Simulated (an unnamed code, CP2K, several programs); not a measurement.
Energy against volume for InGaP2, ordered on the zincblende lattice (R3m) with 4 atoms a cell, at fixed shape and fractional coordinates, computed by several methods (PBE and r2SCAN, where shown, with plane waves in the unnamed code); the cell shown is that of r2SCAN. With free coordinates or axes held, a curve is too stiff, and on another method's shape its minimum isn't the method's own volume. The symmetry is R3m (No. 160, trigonal); conventional cell a = 4.015 Å, c = 19.755 Å, 22.98 Å³ an atom. Ga is surrounded by 4 P at 2.35–2.43 Å; In is surrounded by 4 P at 2.50–2.55 Å; P is surrounded by 3 Ga at 2.43 Å and 1 In at 2.55 Å; P is surrounded by 1 Ga at 2.35 Å and 3 In at 2.50 Å. These are computed values for a spin-unpolarised cell that may be hypothetical; none is a measurement. Energies count from each curve's lowest point; fits are third-order Birch-Murnaghan.

```cif
data_structure
_symmetry_space_group_name_H-M 'R3m:H'
_symmetry_Int_Tables_number 160
_cell_length_a 4.0148
_cell_length_b 4.0148
_cell_length_c 19.7548
_cell_angle_alpha 90.000
_cell_angle_beta 90.000
_cell_angle_gamma 120.000
_cell_volume 275.76
loop_
_atom_site_label
_atom_site_type_symbol
_atom_site_symmetry_multiplicity
_atom_site_Wyckoff_symbol
_atom_site_fract_x
_atom_site_fract_y
_atom_site_fract_z
_atom_site_occupancy
Ga1 Ga 3 a 0.00000 0.00000 0.00022 1
In1 In 3 a 0.33333 0.66667 0.16725 1
P1 P 3 a 0.33333 0.66667 0.29654 1
P2 P 3 a 0.00000 0.00000 0.11932 1
```

PBE, on the shape of its own relaxed cell:
```tsv
V (Å³/atom)	E (meV/atom)
22.220	19.91
22.929	4.69
23.638	0.00
24.347	4.21
25.057	15.91
```
V₀ = 23.64 Å³ an atom and B₀ = 67 GPa.

Question: PBE/DZVP (CP2K), on the shape of the cell shown, gives
```tsv
V (Å³/atom)	E (meV/atom)
20.223	148.75
21.601	50.82
22.980	5.16
24.359	0.00
25.738	27.85
```
What equilibrium volume and bulk modulus follow?

Answer: V₀ = 23.84 Å³ an atom and B₀ = 71 GPa.

light PBE (260 eV and a coarse mesh), on the shape of the cell shown:
```
V (Å³/atom)  E (meV/atom)
     21.142         72.38
     22.061         29.94
     22.980          6.87
     23.899          0.00
     24.819          5.46
     25.738         46.63
```
The points scatter about the fit by more than 0.3 meV an atom, since at so low a cutoff the number of plane waves jumps with the volume, so no fit is quoted.

Question: r2SCAN, on the shape of its own relaxed cell, gives
```csv
V (Å³/atom),E (meV/atom)
21.601,22.08
22.291,5.20
22.980,0.00
23.670,4.71
24.359,17.82
```
What equilibrium volume and bulk modulus follow?

Answer: V₀ = 22.98 Å³ an atom and B₀ = 77 GPa.

Question: PBE/SZV (CP2K), on the shape of the cell shown, gives
```csv
V (Å³/atom),E (meV/atom)
20.223,249.42
21.601,109.36
22.980,30.87
24.359,0.00
25.738,7.82
```
What equilibrium volume and bulk modulus follow?

Answer: V₀ = 24.73 Å³ an atom and B₀ = 74 GPa.

Wall time of the runs with 4 atoms in the input, where recorded: PBE single point in the unnamed code (11 runs), 0.87 to 3.4 s each; r2SCAN single point in the unnamed code (5 runs), 6.4 to 7.8 s each. They ran on 2 threads of Intel Xeon Platinum 8375C (Ice Lake). Each time covers all that its run computed. The hosts were shared with other jobs. The unnamed code was a development build.
